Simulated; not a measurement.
Relaxed bulk LaSi, space group Pnma (No. 62):

```
La Si
1.0
     8.35755    0.00000    0.00000
     0.00000    3.95888    0.00000
     0.00000    0.00000    5.98634
La Si
4 4
Direct
  0.82043 0.25000 0.11273
  0.32043 0.25000 0.38727
  0.17957 0.75000 0.88727
  0.67957 0.75000 0.61273
  0.96681 0.25000 0.61710
  0.46681 0.25000 0.88290
  0.03319 0.75000 0.38290
  0.53319 0.75000 0.11710
```

Miller indices refer to the conventional cell of Pnma (No. 62), a = 8.358 Å, b = 3.959 Å, c = 5.986 Å, α = 90.00°, β = 90.00°, γ = 90.00°.

The (100) slab of 16 planes, 17.3 Å thick with 15 Å of vacuum as cut; outer planes Si (top) and Si (bottom).

These are results of an electronic-structure code, DFT PBEsol, scalar-relativistic, plane waves, PAW, not measurements. Cutoff 420 eV; k points 9×6×1 on the computed 16-atom cell (Γ-centred); Gaussian smearing, width 0.10 eV; no spin polarisation. A dipole correction removes the field between periodic images along c.

The slab's inner planes relax by over 3 % too, so it holds no bulk-like region.

With the atoms at the bulk's places:

| Item | Value |
| --- | --- |
| Surface energy (mean of both faces) | 2.57 J/m² |
| Work function | 4.96 eV |

**Question.** What changes when all atoms relax?

**Answer.** The energy falls by 0.333 J/m² a face, and the largest move is 0.82 Å.

| Item | Value |
| --- | --- |
| Surface energy (mean of both faces) | 2.24 J/m² |
| Work function | 4.35 eV |

```tsv
plane (bottom to top)	atoms	spacing to next, bulk (Å)	relaxed (Å)	change (%)
1	Si	1.778	1.017	-42.8
2	La	1.177	1.647	+39.9
3	La	1.223	0.800	-34.6
4	Si	0.555	0.624	+12.6
5	Si	1.223	1.271	+3.9
6	La	1.177	1.116	-5.2
7	La	1.223	1.268	+3.7
8	Si	0.555	0.520	-6.3
9	Si	1.223	1.268	+3.7
10	La	1.177	1.116	-5.2
11	La	1.223	1.271	+3.9
12	Si	0.555	0.624	+12.6
13	Si	1.223	0.800	-34.6
14	La	1.177	1.647	+39.9
15	La	1.778	1.017	-42.8
16	Si
```

With no bulk-like middle, the error of these values can't be bounded. Other terminations of this plane can be more stable.

Spin-orbit coupling is left out, which matters for the bands of heavy elements. The FeB structure is a prototype's; whether LaSi takes it wasn't checked.

Worked out: the slab's 16 atoms lie 6.626 eV above the same atoms in the bulk. Shared over two faces of 23.70 Å² this is 139.8 meV/Å², and 1 eV/Å² is 16.02 J/m², which gives 2.24 J/m². The top two spacings change in opposite senses (-42.8 and +39.9 %).

Wall time of the runs, where recorded: PBEsol single point (2 runs, 8 to 16 atoms), 6.9 to 68 s each; PBEsol cell relaxation (8 atoms), 44 s; PBEsol relaxation (16 atoms), 9.6 min. They ran on 4 threads of Arm Neoverse V2. Launch command: `dft run input.yaml --threads 4 --pin off --max-ram 10240MiB --backend cpu --events-out ev --progress --plain --runs-dir out`. Each time covers all that its run computed. The hosts were shared, so the times are rough. The program was a development build.
